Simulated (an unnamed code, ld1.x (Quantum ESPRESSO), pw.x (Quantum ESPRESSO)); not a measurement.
Equation-of-state test of one RRKJ potential (B)

```
Element                 : B
Generator               : ld1.x (Quantum ESPRESSO) 7.5
Type                    : norm-conserving RRKJ (Kleinman–Bylander form)
Functional              : PBE
Relativity              : scalar-relativistic
Frozen core             : [He]
Valence charge          : 3
Reference configuration : 2s2 2p1
Partial waves           : 2s (bound): rc 1.20 bohr; 2p (bound): rc 3.60 bohr; 3d channel at 0.1 Ry: rc 3.90 bohr
Local potential         : all-electron potential smoothed inside 2.00 bohr (lloc = -1)
Core correction         : Bessel-smoothed model core inside 1.20 bohr
```

Crystal test: diamond B in pw.x 7.5, no spin, 11³ k-points, Fermi–Dirac smearing 0.01 Ry, cutoffs 50/200 Ry. The reference is all-electron LAPW (unnamed code) with the same functional, mesh and smearing; V0 and B0 come from Birch–Murnaghan fits to the pressures at five volumes. Errors are pseudo minus all-electron; Δ is the rms difference of the E(V) curves that follow from these fits, minima aligned, over ±6 % about the mean V0. Mesh and smearing are coarse, so the numbers serve the comparison and aren't converged zero-temperature values; the lattice is a test structure that the element need not adopt.

```csv
V (Å³/atom),P all-electron (GPa),P pseudo (GPa)
7.899,10.02,-61.10
8.107,4.78,-62.87
8.315,0.11,-64.30
8.523,-4.05,-65.43
8.731,-7.77,-66.29
```

All-electron: a0 = 4.053 Å (V0 = 8.32 Å³/atom), B0 = 175.9 GPa.

Pseudopotential: mean pressure error (GPa): -64.62. The pressure does not cross zero within the volumes sampled, so no fit is given. The largest radius (3.90 bohr) exceeds half the bond length (1.66 bohr), so the spheres overlap, which is one possible source of error among others. This is a poor potential for the solid. Atomic configuration tests: 1 of 7 tests not solved or not reliable.

Task: At the middle volume, how do free energy and pressure move when the wave cutoff is lowered (ecutrho kept at four times it)?

Result:

```
cutoff (Ry)  shift of F (meV/atom)  shift of P (GPa)
         22                 +123.9             -6.10
         30                  +27.9             -1.94
         40                   +3.6             -0.31
```

The run at the middle volume (56 k-points, 7 iterations) took about 3.8 s on one core of a shared host (Neoverse-V2, 96 threads, 742 GiB, load 45).
